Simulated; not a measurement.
Cu Kα1 powder pattern (kinematic, no thermal factors).
| 2θ (°) | relative intensity |
| --- | --- |
| 24.86 | 5 |
| 35.45 | 100 |
| 43.78 | 2 |
| 51.00 | 17 |
| 57.54 | 2 |
| 63.64 | 35 |
| 75.01 | 11 |
| 85.80 | 15 |

The pattern is computed from a structure relaxed with DFT PBE, scalar-relativistic, plane waves, PAW. No spin polarisation. Its elements are As, In.

Question: Give the structure.

Answer: InAs.
Space group Pm-3m (No. 221). a = 3.579 Å, b = 3.579 Å, c = 3.579 Å, α = 90.00°, β = 90.00°, γ = 90.00°
| atom | site | symmetry | x | y | z |
| --- | --- | --- | --- | --- | --- |
| In | 1b | m-3m | 0.5000 | 0.5000 | 0.5000 |
| As | 1a | m-3m | 0.0000 | 0.0000 | 0.0000 |

A pattern alone doesn't exclude other cells with like lines; this is the one computed.

Another cell of InAs relaxed alike, in P6_3/mmc, lies 169 meV/atom lower, so this cell isn't the stable form at this level.

It was reached by relaxing an invented guess, and it needn't be the stable form of this composition.

Wall-clock times, where recorded: PBE single point (2 atoms), 25 s; PBE cell relaxation (2 runs, 2 to 4 atoms), 32 s to 1.9 min each. They ran on one thread of Arm Neoverse V1. Each time covers all that its run computed. The hosts were shared with other jobs. The program was a development build.
